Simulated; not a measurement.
A single layer of WSO after relaxation (a trial structure of the 1H type):

```xyz
3
Lattice="2.9885 0.0000 0.0000 -1.4943 2.5882 0.0000 0.0000 0.0000 32.0000" Properties=species:S:1:pos:R:3 pbc="T T F"
W     0.0000    0.0000   16.1559
O     0.0000    1.7254   17.3254
S     0.0000    1.7254   14.5187
```

The calculation used DFT PBE+D3(BJ), scalar-relativistic, plane waves, PAW. Cutoff 420 eV; k points 12×12×1 on the computed 3-atom cell (Γ-centred); Gaussian smearing, width 0.02 eV; no spin polarisation. The sheet is isolated along c (Coulomb cut-off).

```yaml
Band_gap_on_the_sampled_k_points: 1.67 eV
Least_direct_gap: 2.40 eV
Ionisation_potential_from_the_Kohn-Sham_band_edge: 6.48 eV (top face), 4.83 eV (bottom face)
Electron_affinity_from_the_Kohn-Sham_band_edge: 4.81 eV (top face), 3.16 eV (bottom face)
Bader_charges_e: W1 1.69, O2 -1.05, S3 -0.64
```

Path Γ–M–K–Γ, 16 steps a segment, one row in 4; levels in eV from the Fermi level, bands counted among those of the PAW valence electrons:

```csv
k (1/Å),point,band 11,band 12,band 13,band 14,band 15,band 16
0.000,Γ,-2.98,-2.98,-0.83,1.57,1.57,2.13
0.303,,-3.44,-3.19,-1.14,1.36,1.56,1.82
0.607,,-3.72,-3.37,-2.01,1.16,1.56,2.20
0.910,,-3.84,-3.19,-2.36,1.46,1.94,2.73
1.214,M,-3.85,-3.08,-2.14,1.76,2.29,2.83
1.389,,-3.86,-3.54,-1.99,1.67,2.26,2.98
1.564,,-4.45,-3.88,-1.86,1.37,2.32,3.30
1.739,,-5.10,-3.97,-1.79,1.01,2.34,3.26
1.915,K,-5.02,-4.04,-1.74,0.83,2.34,3.26
2.265,,-5.03,-3.76,-2.06,1.23,2.25,2.97
2.615,,-4.16,-3.44,-2.06,1.00,1.89,2.20
2.966,,-3.60,-3.20,-1.24,1.32,1.50,1.89
3.316,Γ,-2.98,-2.98,-0.83,1.57,1.57,2.13
```

Spin-orbit coupling is left out, which matters for the bands of heavy elements.

The PBE+D3(BJ) single point behind this (3 atoms in its input) took 55 s of wall time on one thread (processor not recorded). The program was a development build.
